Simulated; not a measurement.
The calculation used DFT PBE, scalar-relativistic, plane waves, PAW. All cells share a 420 eV cutoff and Γ-centred k meshes spaced about 0.3 Å⁻¹ or finer (0.25 for metals, 2π included). No spin polarisation.

Temperature and zero-point effects are left out.

Compare these two cells of Zn2CdSeS2, each relaxed at this level.

A. Space group Imm2 (No. 44), orthorhombic, a = 3.993 Å, b = 4.023 Å, c = 17.247 Å. Zn on its first site has 2 S at 2.39 Å and 2 Se at 2.47 Å; Zn on its second site is surrounded by 4 S at 2.38–2.39 Å; Cd is surrounded by 2 S at 2.55 Å and 2 Se at 2.64 Å; Se is surrounded by 2 Zn at 2.47 Å and 2 Cd at 2.64 Å; around S on its first site lie 4 Zn at 2.39 Å; 1 more site not described.

B. Space group P3m1 (No. 156), trigonal, a = 4.001 Å, c = 9.996 Å. Zn on its first site is surrounded by 4 S at 2.36–2.42 Å; around Zn on its second site lie 3 S at 2.42 Å and 1 Se at 2.47 Å; around Cd lie 1 S at 2.54 Å and 3 Se at 2.60 Å; Se is surrounded by 1 Zn at 2.47 Å and 3 Cd at 2.60 Å; around S on its first site lie 3 Zn at 2.42 Å and 1 Cd at 2.54 Å; 1 more site not described.

Question: Which would you expect to be lower, and how large is the difference?

Answer: A is lower, by 29 meV/atom. A has space group Imm2 (No. 44), 23.1 Å³/atom and a gap of 1.14 eV on its mesh; B has space group P3m1 (No. 156), 23.1 Å³/atom and a gap of 0.66 eV. Both come from trial cells of a structure search, whose lowest cell (Cmc2_1, 23.0 Å³/atom) lies 13 meV/atom below the lower of the two.

Kohn–Sham gaps at this level usually fall short of measured ones. Cells relaxed within their symmetry can be saddle points. Some types were kept out of the candidates beforehand, so the set may lack a known form.

Timing: 3 of the runs behind this (PBE cell relaxation; inputs of 6 to 12 atoms) took 4.5 to 16 min of wall time each, on one thread of Intel Xeon at 2.5 GHz (Skylake/Cascade Lake). Launch command: `dft run input.yaml --threads 1 --pin off --max-ram 2560MiB --backend cpu --events-out ev --progress --plain --runs-dir out`. The hosts were shared, and the program was a development build.
